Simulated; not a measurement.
Two states of Mn₃HgN

```
Hg Mn N
1.0
     4.31008   -0.00052   -0.03676
    -0.00052    4.35643   -0.02502
    -0.03676   -0.02502    4.33421
Hg Mn N
1 3 1
Cartesian
  0.0192 4.2860 4.2567
  4.2599 2.0626 2.1552
  2.2483 0.0944 2.1758
  2.0032 2.0880 4.2664
  2.1932 2.1697 2.2290
```

Single point with PBEsol, with U_eff = 3.63 eV on Mn d, V = 0.49 eV between Mn d and N p within 2.457 Å (all-electron-ortho-atomic projectors). Cutoff 420 eV, PAW datasets, 4×4×4 (shifted by 0, 0, 0.5 steps) k mesh, fermi-dirac filling (width 0.1 eV).

State A: Mn2 up, Mn3 down, Mn4 up (collinear spin). State B: Mn2 down, Mn3 up, Mn4 up (collinear spin).

Which state is lower, and how do they differ?

They are level within 1 meV an atom.

```tsv
state	free energy (meV/atom)	largest moment in a small sphere (μB)	net moment (μB/cell)	gap on mesh (eV)	pressure (GPa)	largest force (eV/Å)
A	0.6	3.82	4.34	metal	-5.4	0.96
B	0.0	3.83	4.37	metal	-5.5	1.11
```

Origin: a cell with a point defect, so it need not be a known compound. Caveats: another magnetic order, which this cell may not hold, can open a gap; the k mesh is coarse if the cell is a metal.

Time and hardware: of two timed runs behind this (inputs of 5 atoms), the shorter took 21 s of wall time and the longer 26 s, on one thread (processor not recorded). Launch command: `dft run input.yaml --threads 1 --pin off --max-ram 2560MiB --backend cpu --events-out ev --progress --plain --runs-dir out`. The program was a development build.
